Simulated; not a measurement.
# As (P6/mmm): notebook

Runs on As. Level: PBEsol. Tasks: band structure.

All numbers are computed with an electronic-structure code; they aren't measurements. Logs are shortened: lines on timing, memory, paths and dates and some standing lists are left out, and cuts for length are marked.

### 1 The crystal as given

It takes space group P6/mmm (No. 191, hexagonal). The conventional cell has a = 4.566 Å, b = 4.566 Å, c = 2.834 Å, α = 90.00°, β = 90.00°, γ = 120.00°. As (site symmetry -6m2) is surrounded by 5 As at 2.64 to 2.83 Å.

The cell was built by a generator and needn't be a form met in nature.

### 2 Band structure, PBEsol

Input file input.yaml:

```yaml
crystal:
  lattice:
    - [4.5664, 0.0, 0.0]
    - [-2.2832, 3.95462, 0.0]
    - [0.0, 0.0, 2.83374]
  atoms:
    - { symbol: As, position: [0.33333, 0.66667, 0.0] }
    - { symbol: As, position: [0.66667, 0.33333, 0.0] }
hamiltonian:
  xc: pbesol
  pseudopotentials: { kind: paw }
kpoints:
  mp_grid: { grid: [7, 7, 9] }
  band_path:
    path:
      - [[0.0, 0.0, 0.0], [0.5, 0.0, 0.0], [0.3333333333, 0.3333333333, 0.0], [0.0, 0.0, 0.0], [0.0, 0.0, 0.5], [0.5, 0.0, 0.5], [0.3333333333, 0.3333333333, 0.5], [0.0, 0.0, 0.5]]
      - [[0.5, 0.0, 0.5], [0.5, 0.0, 0.0]]
      - [[0.3333333333, 0.3333333333, 0.0], [0.3333333333, 0.3333333333, 0.5]]
    npoints: 14
scf:
  occupations: { method: fermi_dirac, width: 0.05 }
  n_extra_bands: 6
output:
  forces: true
  stress: true
  eigenvalues: true
  fatbands: true
  write_density: true
  write_potential: true
  elf: true
  volumetric_format: npy
```

Potentials or basis: built-in PAW.

On the command line:

```
> dft run input.yaml --threads 2 --pin off --max-ram 5632MiB --backend cpu --events-out ev --progress --plain --runs-dir out
```

Log:

```text
Warning: the atoms were moved onto the symmetric positions of the space group found under crystal.symmetry.tolerance 1.0e-5 (fractional; no operation is sought that the atoms, as they stand in a round, miss by more than twice it, and no atom is moved by as much as it), and the run uses the moved positions. Before a round's move an operation carried an atom to 4.57e-5 Å from where it should land, the largest such distance. Atom 0 (counting from 0) moved farthest, by 2.64e-5 Å; the longest move in fractions of the cell, of whichever atom, is 0.47 of the tolerance, in 1 round. To run the atoms as typed, lower crystal.symmetry.tolerance until the operations that they miss are no longer found, or set crystal.symmetry.detect: false (a key that needs symmetry detection or time reversal refuses this as the deck is read). The positions used, in the order of the run's atom list: position: [0.3333333333333333, 0.6666666666666666, 0.0]; position: [0.6666666666666666, 0.3333333333333333, 0.0]; The lattice was moved too: crystal.lattice keeps the space group found at crystal.symmetry.tolerance 1.0e-5 only nearly: the operation that it misses by the most changes a squared length by the fraction 6.99e-7. The run uses the lattice that is a stretch of the typed one, with no rotation, onto the one that keeps every operation to a double's rounding (on a very oblique basis the stretch itself rounds by more); the deck's lattice vector that moved farthest moved by 9.22e-7 Å. To run the lattice as typed, set crystal.symmetry.tolerance under 6.99e-7, the least fraction by which an operation that the lattice misses changes a squared length (the same key also sets how far an atom may lie from its image, so lowering it can lose operations that the atoms keep only within it), or set crystal.symmetry.detect: false, as for the atoms. crystal.lattice made exact, in Å and degrees: [[4.566400921542771, 0.0, 0.0], [-2.2832004607713854, 3.9546192019207105, 0.0], [0.0, 0.0, 2.83374]]. Pasted over the deck's crystal.lattice, beside positions in fractional coordinates, it runs the same cell (given as lengths and angles, that cell in the form's own orientation, a rigid turn of the misfit's size from the one run here, for which a checkpoint.post_process_only pass over this run's state can be refused: where this run relaxes nothing, give such a pass this deck's own crystal.lattice, as typed; behind a relaxation, as crystal.lattice, the state's own cell, identity.cell in its checkpoint.json), and a matrix so pasted ends this notice, except on a very skew basis of the lattice, where the rounding of the pasted numbers themselves can read as a misfit: the cell is then moved again, and that move is told again. The lattice as run is in this notice's lattice.as_run_ang field (Run.prep()["deck_notices"] in Python, the deck_notice line of an events file, deck_notices of dft run --dry-run=json, or deck_notices in record.json in the deck's checkpoint.write directory).
Warning: RAYON_NUM_THREADS=2 ignored (pool sized by the plan → 2); use --threads N
scf.n_extra_bands = 6 over 15 filled bands (N_el = 30.0): the run solves 21 bands
Engine: dft, x86_64-unknown-linux-gnu
Pseudopotentials: kind: paw
Pseudopotential: As, paw, valence charge 15, recommended cutoff 420 eV (normal), As.paw
Functional definition: PBEsol
  exchange = pbesol_x
  correlation = pbesol_c
Crystal: 2 atoms, lattice volume = 51.173 Å³
Basis set: ecut = 420 eV, 975 PW (Γ), exchange–correlation on 64×64×40 points (8 copies of the dense FFT grid, shifted against one another)
Bands: 21, of which v1, the nominal top of the filled ones, is band 15 counted from 1 (14 counted from 0)
Symmetry: 24 space group operations
Space group: P6/mmm (ITA 191), of the structure as read, at distance tolerance 3.7e-5 Å
k-points: 40 of 441
Non-local potential: As, projectors of the file, l = 0: 2, l = 1: 2, l = 2: 3, l = 3: 1
PAW form: soft (Blöchl's): semilocal exchange-correlation on the pseudo side does not see the compensation charge
PAW frozen core: As, regenerated for the run's functional, and the local potential with it (the file was generated under x = pbe(κ = 0.804, μ = 0.2195149727645171), c = pbe(β = 0.06672455060314922))
PAW one-centre angular grid: As, 590 points (default); XC on 64 Gauss nodes
Initial density: superposition of atomic densities (neutral atoms: chi_scale 0, normalization atom), corrected by the library's trained network
Initial wavefunctions: pseudopotential atomic-orbital guess
Functional: x = pbesol(κ = 0.804, μ = 0.12345679012345678), c = pbesol(β = 0.046)
SCF iter   1: F=—  HF=-9625.552297 eV  |F-HF|=—  |Δ(HF+E_count)|=         —  Δρ=2.65e-3  dr2=6.15e-3  ethr=1.77e-3  ⟨swp⟩=5.8  Hψ=3993  notcnv=0  defer=7
preconditioner: auto → none  [insulator: Δε(μ)=0.141 eV  Ē_g=11.437 eV  σ=0.050 eV  W_gap=0.60  n_scr=8 (ndim 8)  ℏωp=16.4 eV  f_vac=0.121  D(μ)=0.64/eV (n_scr^D=0)  ε∞_Penn≈3.1]
SCF iter   2: F=—  HF=-9625.550275 eV  |F-HF|=—  |Δ(HF+E_count)|=   2.02e-3  Δρ=1.08e-3  dr2=7.95e-4  ethr=2.05e-5  ⟨swp⟩=1.5  Hψ=1195  notcnv=0  defer=17
SCF iter   3: F=—  HF=-9625.550288 eV  |F-HF|=—  |Δ(HF+E_count)|=   1.32e-5  Δρ=1.84e-4  dr2=1.16e-5  ethr=2.65e-6  ⟨swp⟩=2.5  Hψ=1347  notcnv=0  defer=17
SCF iter   4: F=—  HF=-9625.550289 eV  |F-HF|=—  |Δ(HF+E_count)|=   8.25e-7  Δρ=7.60e-5  dr2=1.99e-6  ethr=3.85e-8  ⟨swp⟩=2.0  Hψ=1391  notcnv=0  defer=17
SCF iter   5: F=—  HF=-9625.550291 eV  |F-HF|=—  |Δ(HF+E_count)|=   1.95e-6  Δρ=3.69e-5  dr2=4.53e-7  ethr=6.63e-9  ⟨swp⟩=1.9  Hψ=883  notcnv=0  defer=17
SCF iter   6: F=-9625.550291 eV  HF=-9625.550291 eV  |F-HF|=9.76e-8  |Δ(HF+E_count)|=   1.59e-7  Δρ=1.19e-5  dr2=4.29e-8  ethr=3.33e-10  ⟨swp⟩=8.6  Hψ=5195  notcnv=0
SCF 1 converged in 6 iterations: F = -9625.550291 eV  dr2 = 4.29e-8
NSCF: frozen V_eff on 129 k-points
SCF converged after 6 iterations
Free energy (F): -9625.550291 eV
Harris-Foulkes:  -9625.550291 eV  (|F-HF|=9.76e-8)
Internal energy: -9625.544660 eV  (E = F + TS)
E sigma→0 (E₀):  -9625.547475 eV
Entropy (-TS):   -0.005630 eV (-2.815 meV/atom)
Fermi energy:    8.090608 eV
--- Per-component energies (eV) ---
  E_band       = -537.926402
  E_kinetic    = 203.373056
  E_local      = -3860.282648  (includes V_loc(G=0)·N_el)
  E_nonlocal   = -1337.241012
  E_hartree    = 2074.190984
  E_xc         = -156.410973
  E_vxc        = -157.052097  (∫ρ·V_xc dr)
  E_paw        = -3584.260322  (= ΣΔE_a)
  E_vpaw       = 464.880251  (= ΣTr[D̂ρ^β])
  E_aug_tail   = 0.000016  (compensation charges beyond the density's cutoff)
  E_ewald      = -2966.846618
  E_core_change = 1.932857  (= ΣΔE_core)
  E_smearing   = -0.005630  (= −TS)
  E_closure    = 0.000000  (closes the sum)
  Σ components = -9625.550291   (vs F -9625.550291, Δ=0.00e0)
--- Forces (eV/Å), atoms counted from 1 ---
  atom   1  As     0.00000000     0.00000000     0.00000000
  atom   2  As     0.00000000    -0.00000000     0.00000000
  max |Σ_I F_I| component: 1.85e-17 eV/Å
--- Stress (GPa, compression-positive) ---
       -3.668693       0.000000       0.000000
        0.000000      -3.668693       0.000000
        0.000000       0.000000      -1.054736
  P = ⅓ Tr σ = -2.7974 GPa (-27.974 kbar)
--- Band table (eV; the first three rows and the last of 40) ---
  k-point 0: bands = ["-27.9551", "-27.9551", "-27.9424", "-27.9151", "-27.9151", "-27.9005", "-27.9005", "-27.8940", "-27.8766", "-27.8766", "-6.0202", "-0.4136", "3.9458", "3.9458", "8.2220", "8.2220", "11.4144", "12.6294", "15.3016", "16.6066", "22.3511"]
  k-point 1: bands = ["-27.9549", "-27.9549", "-27.9357", "-27.9149", "-27.9149", "-27.9028", "-27.9028", "-27.8870", "-27.8785", "-27.8785", "-5.8260", "-0.2142", "4.1191", "4.1191", "8.4106", "8.4106", "9.4524", "12.8600", "13.8299", "18.9181", "21.0861"]
  k-point 2: bands = ["-27.9544", "-27.9544", "-27.9187", "-27.9144", "-27.9144", "-27.9086", "-27.9086", "-27.8832", "-27.8832", "-27.8692", "-5.2639", "0.3709", "4.6065", "4.6065", "6.5033", "8.9506", "8.9506", "11.1677", "13.5311", "17.9664", "17.9664"]
  k-point 39: bands = ["-27.9801", "-27.9489", "-27.9360", "-27.9226", "-27.9089", "-27.9030", "-27.8892", "-27.8863", "-27.8552", "-27.8482", "-2.0994", "-1.2301", "3.7135", "4.4254", "4.4723", "9.2849", "10.5795", "11.4458", "14.8627", "15.4866", "16.1430"]
```

Wall time 2 s (2 threads of Intel Xeon 6975P-C (Granite Rapids), shared host); peak memory 0.4 GiB.

Results:

| Item | Value |
| --- | --- |
| Free energy | -9625.5503 eV |
| Pressure | -2.8 GPa |
| Band gap on the k mesh | none (metal or under the smearing width) |

Stress tensor (GPa, compression positive):
```
-3.67  0.00  0.00
 0.00 -3.67  0.00
 0.00  0.00 -1.05
```

Levels at the corners of the path, in eV from the Fermi level:
```tsv
point	band 11	band 12	band 13	band 14	band 15	band 16	band 17	band 18	band 19	band 20
Γ	-14.11	-8.50	-4.14	-4.14	0.13	0.13	3.32	4.54	7.21	8.52
M	-12.86	-11.38	-5.02	-3.09	2.39	3.62	4.35	5.54	5.60	8.14
K	-12.16	-12.16	-5.87	-0.21	-0.21	3.98	4.92	4.92	5.40	10.29
Γ	-14.11	-8.50	-4.14	-4.14	0.13	0.13	3.32	4.54	7.21	8.52
A	-11.60	-6.06	-5.72	-2.16	-2.16	-1.49	2.46	2.46	5.80	5.80
L	-10.34	-8.84	-4.89	-3.58	-2.96	-0.55	4.53	4.60	4.72	5.56
H	-9.64	-9.64	-4.26	-4.26	-3.64	2.05	2.05	3.02	7.14	7.23
A	-11.60	-6.06	-5.72	-2.16	-2.16	-1.49	2.46	2.46	5.80	5.80
L	-10.34	-8.84	-4.89	-3.58	-2.96	-0.55	4.53	4.60	4.72	5.56
M	-12.86	-11.38	-5.02	-3.09	2.39	3.62	4.35	5.54	5.60	8.14
K	-12.16	-12.16	-5.87	-0.21	-0.21	3.98	4.92	4.92	5.40	10.29
H	-9.64	-9.64	-4.26	-4.26	-3.64	2.05	2.05	3.02	7.14	7.23
```

Caveat: the PAW data sets come from PBE, with cores solved anew for the run's functional, which leaves a small shift of forces and pressure.

(Part 1 of 2 ends here.)
